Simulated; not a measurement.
# Structures of Pd$_{3}$I: which is lowest?

Plane-wave DFT with scalar-relativistic PAW potentials, cutoff 420 eV, Γ-centred meshes chosen by cell and gap, Gaussian smearing with energies taken to zero width. Every cell was relaxed (cell and atoms) in a run of its own, within the symmetry of its start. Functional: PBE.

Relaxed structures (starts from databases or built by putting these elements on another compound's sites):
A. Fm-3m, 4 atoms in the computed cell, a = 6.591 Å; sites (symmetry × multiplicity) Pd -43m × 8 + m-3m × 4, I m-3m × 4; start: built
B. Imm2, 4 atoms in the computed cell, a = 4.267 Å, b = 7.567 Å, c = 4.539 Å; sites (symmetry × multiplicity) Pd m.. × 4 + mm2 × 2, I mm2 × 2; start: built

Problem. Rank them by energy. Could pressure change the order?

Solution.
| structure | group | E − E(lowest) (meV/atom) | V (Å³/atom) | gap on mesh (eV) |
| --- | --- | --- | --- | --- |
| B | Imm2 | 0.0 | 18.32 | 0.00 |
| A | Fm-3m | 23.2 | 17.90 | 0.00 |

B is lowest, 23 meV/atom under A. The two lowest differ in volume by under 3 %, too little for a first-order estimate of what pressure does to that pair (other pairs aren't weighed here); with rigid cells even 3 % in favour of the higher one would need about 7 GPa. Other structures may lie lower than all of these, and vibrations aren't counted.

Spin-orbit coupling is left out, which matters for the bands of heavy elements. Spin polarisation was left out, and a magnetic state may lie lower.

Of two timed runs behind this (PBE cell relaxation; inputs of 4 atoms), the shorter needed 12 s of wall time and the longer 3.2 min, on one thread of Intel Xeon 6975P-C (Granite Rapids). Launch command: `dft run input.yaml --threads 1 --pin off --max-ram 2560MiB --backend cpu --events-out ev --progress --plain --runs-dir out`. The hosts were shared, so the times are rough. The program was a development build.
